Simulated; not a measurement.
Level of theory: DFT PBE, scalar-relativistic, plane waves, PAW. Settings: cutoff 420 eV, Γ-centred meshes spaced at most about 0.3 Å⁻¹, and about 0.25 Å⁻¹ or finer for metals (2π included), Gaussian smearing. No spin polarisation.

These are static total energies at zero pressure.

Compare these two cells of La2Ge2W, each relaxed at this level.

A.

```
CELL_PARAMETERS angstrom
4.43636 0.00000 0.00000
-2.21818 3.84200 0.00000
0.00000 0.00000 8.39311
ATOMIC_POSITIONS crystal
La 0.66667 0.33333 0.27686
La 0.33333 0.66667 0.72315
Ge 0.66667 0.33333 0.90455
Ge 0.33333 0.66667 0.09545
W 0.00000 0.00000 0.00000
```

B.

```
CELL_PARAMETERS angstrom
-2.13719 2.13719 7.22147
2.13719 -2.13719 7.22147
2.13719 2.13719 -7.22147
ATOMIC_POSITIONS crystal
La 0.61778 0.61778 0.00000
La 0.38222 0.38222 0.00000
Ge 0.82828 0.82828 0.00000
Ge 0.17172 0.17172 0.00000
W 0.00000 0.00000 0.00000
```

Question: Which is lower in energy, and by how much?

Answer: A is lower, by 164 meV/atom. A has space group P-3m1 (No. 164), 28.6 Å³/atom and no gap on its mesh; B has space group I4/mmm (No. 139), 26.4 Å³/atom and no gap. Counting Ge atoms around La and W (those within 1.25 times the shortest such distance or 1.15 times the sum of covalent radii, 1.27 where that leaves under three), A has La 4, W 6 and B has La 5, W 2. The lower one is the more open, so pressure narrows the difference. In A, around La lie 4 Ge at 2.98–3.12 Å and 3 W at 3.46 Å; around Ge lie 3 W at 2.68 Å, 4 La at 2.98–3.12 Å and 3 Ge at 3.02 Å; W is surrounded by 6 Ge at 2.68 Å and 6 La at 3.46 Å. In B, La has 5 Ge at 3.04–3.12 Å, 1 La at 3.40 Å and 4 W at 3.47 Å; Ge is surrounded by 1 W at 2.48 Å and 5 La at 3.04–3.12 Å; W is surrounded by 2 Ge at 2.48 Å and 8 La at 3.47 Å. Both come from invented guesses.

These runs have no spin–orbit coupling, which can matter for W. Cells relaxed within their symmetry can be saddle points.
